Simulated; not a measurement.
Level of theory: DFT PBE, scalar-relativistic, plane waves, PAW. All cells share a 420 eV cutoff and Γ-centred k meshes spaced at most about 0.3 Å⁻¹ (about 0.25 or finer for metals, 2π included). No spin polarisation.

Each guess is relaxed in cell and atoms at zero pressure, on a coarse mesh first where it starts far from rest and then on a converged one. The steps can't lower the symmetry of the start, but it can rise. Energies are static (0 K, no zero-point motion).

Two unrelaxed guesses for Ge2Bi2S:

A.

```cif
data_structure
_symmetry_space_group_name_H-M 'I4/mmm'
_symmetry_Int_Tables_number 139
_cell_length_a 4.4227
_cell_length_b 4.4227
_cell_length_c 11.9359
_cell_angle_alpha 90.000
_cell_angle_beta 90.000
_cell_angle_gamma 90.000
_cell_volume 233.47
loop_
_atom_site_label
_atom_site_type_symbol
_atom_site_symmetry_multiplicity
_atom_site_Wyckoff_symbol
_atom_site_fract_x
_atom_site_fract_y
_atom_site_fract_z
_atom_site_occupancy
Ge1 Ge 4 d 0.00000 0.50000 0.25000 1
Bi1 Bi 4 e 0.00000 0.00000 0.34233 1
S1 S 2 a 0.00000 0.00000 0.00000 1
```

B.

```cif
data_structure
_symmetry_space_group_name_H-M 'P-3m1'
_symmetry_Int_Tables_number 164
_cell_length_a 4.6453
_cell_length_b 4.6453
_cell_length_c 7.2528
_cell_angle_alpha 90.000
_cell_angle_beta 90.000
_cell_angle_gamma 120.000
_cell_volume 135.54
loop_
_atom_site_label
_atom_site_type_symbol
_atom_site_symmetry_multiplicity
_atom_site_Wyckoff_symbol
_atom_site_fract_x
_atom_site_fract_y
_atom_site_fract_z
_atom_site_occupancy
Ge1 Ge 2 d 0.33333 0.66667 0.62640 1
Bi1 Bi 2 d 0.33333 0.66667 0.10265 1
S1 S 1 a 0.00000 0.00000 0.00000 1
```

Problem. Which guess leads to the lower structure, and by how much?

Solution. B ends lower, by 64 meV/atom. A: I4/mmm at 23.3 Å³/atom → I4/mmm at 24.5 Å³/atom; B: P-3m1 at 27.1 Å³/atom → P-3m1 at 25.2 Å³/atom. Counting Ge or S atoms around Bi (for each partner element, those within 1.25 times its shortest distance or 1.15 times the sum of covalent radii, where it is the nearest in units of that sum or under 1.3), the end of A has Bi 8 and the end of B has Bi 7. The end of B holds Ge–Ge nets (shortest 2.64 Å); in the end of A the shortest Ge–Ge distance is 2.73 Å, near bonding range too. End of A. Conventional cell: a = 3.860 Å, c = 16.420 Å. Ge has 4 Ge at 2.73 Å and 4 Bi at 3.13 Å; Bi has 4 Ge at 3.13 Å, 4 S at 3.18 Å, 1 Bi at 3.28 Å and 4 Bi at 3.86 Å; around S lie 8 Bi at 3.18 Å. End of B. Conventional cell: a = 3.942 Å, c = 9.376 Å. Ge has 3 Ge at 2.64 Å, 3 Bi at 3.08 Å and 1 Bi at 3.41 Å; Bi has 3 S at 2.99 Å, 3 Ge at 3.08 Å and 1 Ge at 3.41 Å; S has 6 Bi at 2.99 Å.

Ends held by symmetry can be saddle points. Even the lowest of the cells shown lies +0.10 eV/atom against the elements. These runs have no spin–orbit coupling, which can matter for Bi. Some structure types and database cells were kept out of the candidates from the start, so a known form may be missing.
